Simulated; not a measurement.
# Calculated electric field gradients for Sn2S3

The cell is an entry of the Crystallography Open Database (COD), its atoms then relaxed with PBE in this cell.

Space group Pnma (No. 62); a = 8.8640, b = 3.7470, c = 14.0200 Å.

| site | Wyckoff | site symmetry | x | y | z |
| --- | --- | --- | --- | --- | --- |
| Sn1 | 4c | .m. | 0.1663 | 0.2500 | 0.9478 |
| Sn5 | 4c | .m. | 0.4902 | 0.7500 | 0.8303 |
| S9 | 4c | .m. | 0.2891 | 0.2500 | 0.7857 |
| S13 | 4c | .m. | 0.9806 | 0.7500 | 0.8919 |
| S17 | 4c | .m. | 0.3426 | 0.7500 | 0.0059 |

One atom of each set is listed.

The numbers come from a DFT calculation (LDA, plane waves and PAW, scalar-relativistic, 420 eV cutoff, Γ-centred 4×9×3 k-points, Fermi–Dirac smearing 0.02 eV).

V_zz is the principal component of the electric field gradient with the largest magnitude, η = (V_xx − V_yy)/V_zz and C_Q = eQV_zz/h.

S-33: I = 3/2, Q = -69.40 mb. Quadrupole moments are those of Pyykkö's year-2017 table.

Question: Which values are expected at the nuclei?

Answer: 

```tsv
site	atoms	first shell	V_zz (10²¹ V/m²)	η	C_Q (MHz)
Sn1	4	6 S at 2.52–2.61 Å	-2.71	0.74	–
Sn5	4	3 S at 2.66–2.79 Å; also 3 S at 3.12–3.31 Å	-11.63	0.75	–
S9	4	3 Sn at 2.52–2.66 Å	5.35	0.06	-8.98
S13	4	4 Sn at 2.60–3.12 Å	-3.81	0.30	6.40
S17	4	3 Sn at 2.57–2.79 Å; also 2 Sn at 3.31 Å	-5.56	0.91	9.34
```

Sn has no stable isotope with a ground-state quadrupole moment in the table, so no C_Q is given.

Without spin–orbit coupling (the program notes it for Sn) the gradients can shift by some per cent, and by up to a factor of two, as the program warns. With a gap of 0.5 eV on this mesh, the gradients can still move by some per cent as the k-mesh gets denser.

The run took 46 s of wall time (3 min of CPU time) and 2 GiB at its peak, on 4 threads of Arm Neoverse V1 (aarch64; 8 cores open to the job, memory cap 8.0 GiB, no GPU), a shared host with a load of 0.7 a core.
